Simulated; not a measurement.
Method: DFT PBE, scalar-relativistic, plane waves, PAW. Cutoff 420 eV, Γ-centred meshes of about 0.25 Å⁻¹ or finer for metals and 0.3 Å⁻¹ for insulators (2π included), Gaussian smearing. No spin polarisation.

All energies are static (0 K, no zero-point motion).

Compare these two cells of Ga2PtS4, each relaxed at this level.

A.

```cif
data_structure
_symmetry_space_group_name_H-M 'Cmmm'
_symmetry_Int_Tables_number 65
_cell_length_a 7.3666
_cell_length_b 10.1236
_cell_length_c 3.6573
_cell_angle_alpha 90.000
_cell_angle_beta 90.000
_cell_angle_gamma 90.000
_cell_volume 272.75
loop_
_atom_site_label
_atom_site_type_symbol
_atom_site_symmetry_multiplicity
_atom_site_Wyckoff_symbol
_atom_site_fract_x
_atom_site_fract_y
_atom_site_fract_z
_atom_site_occupancy
Ga1 Ga 4 f 0.25000 0.75000 0.50000 1
Pt1 Pt 2 a 0.00000 0.00000 0.00000 1
S1 S 4 i 0.50000 0.26173 0.00000 1
S2 S 4 h 0.21908 0.00000 0.50000 1
```

B.

```cif
data_structure
_symmetry_space_group_name_H-M 'P3m1'
_symmetry_Int_Tables_number 156
_cell_length_a 3.6018
_cell_length_b 3.6018
_cell_length_c 15.1229
_cell_angle_alpha 90.000
_cell_angle_beta 90.000
_cell_angle_gamma 120.000
_cell_volume 169.90
loop_
_atom_site_label
_atom_site_type_symbol
_atom_site_symmetry_multiplicity
_atom_site_Wyckoff_symbol
_atom_site_fract_x
_atom_site_fract_y
_atom_site_fract_z
_atom_site_occupancy
Ga1 Ga 1 b 0.33333 0.66667 0.41832 1
Ga2 Ga 1 b 0.33333 0.66667 0.58169 1
Pt1 Pt 1 a 0.00000 0.00000 0.99999 1
S1 S 1 c 0.66667 0.33333 0.91973 1
S2 S 1 b 0.33333 0.66667 0.08025 1
S3 S 1 a 0.00000 0.00000 0.34582 1
S4 S 1 a 0.00000 0.00000 0.65419 1
```

Question: Which is lower in energy, and by how much?

Answer: B is lower, by 131 meV/atom. A has space group Cmmm (No. 65), 19.5 Å³/atom and no gap on its mesh; B has space group P3m1 (No. 156), 24.3 Å³/atom and a gap of 1.53 eV. Counting S atoms around Ga and Pt (those within 1.25 times the shortest such distance or 1.15 times the sum of covalent radii), A has Ga 6, Pt 6 and B has Ga 3, Pt 6. In A, around Ga lie 6 S at 2.54–2.60 Å; Pt has 6 S at 2.41–2.44 Å; S on a site of symmetry m2m has 1 Pt at 2.41 Å and 4 Ga at 2.60 Å; 1 more site not described. In B, around Ga on its first site lie 3 S at 2.35 Å and 1 Ga at 2.47 Å; around Pt lie 6 S at 2.41 Å; around S on its first site lie 3 Pt at 2.41 Å; 4 more sites not described. Both come from trial cells of a structure search.

Weakly bound directions are ill-defined at this level, which has no dispersion term (P3m1), and this can change margins and order among such cells. These runs have no spin–orbit coupling, which can matter for Pt. Kohn–Sham gaps at this level usually fall short of measured ones. Trial moments fell under 0.15 μB along the way in Cmmm; another start might hold them. With atoms moved at random, B came back. A had no clear such test and can be a saddle point.

Wall-clock times, where recorded: PBE single point (2 runs, 7 atoms), 38 to 39 s each on one thread; PBE cell relaxation (2 runs, 7 atoms), 59 s to 2 min each on one thread; PBE phonon run, 20 min on 3 threads. They ran on Arm Neoverse V1. Launch command of the longest: `dft run input.yaml --threads 3 --pin off --max-ram 7680MiB --backend cpu --events-out ev --progress --plain --runs-dir out`. The times give a sense of scale, and aren't a controlled comparison. The hosts were shared with other jobs. The program was a development build.
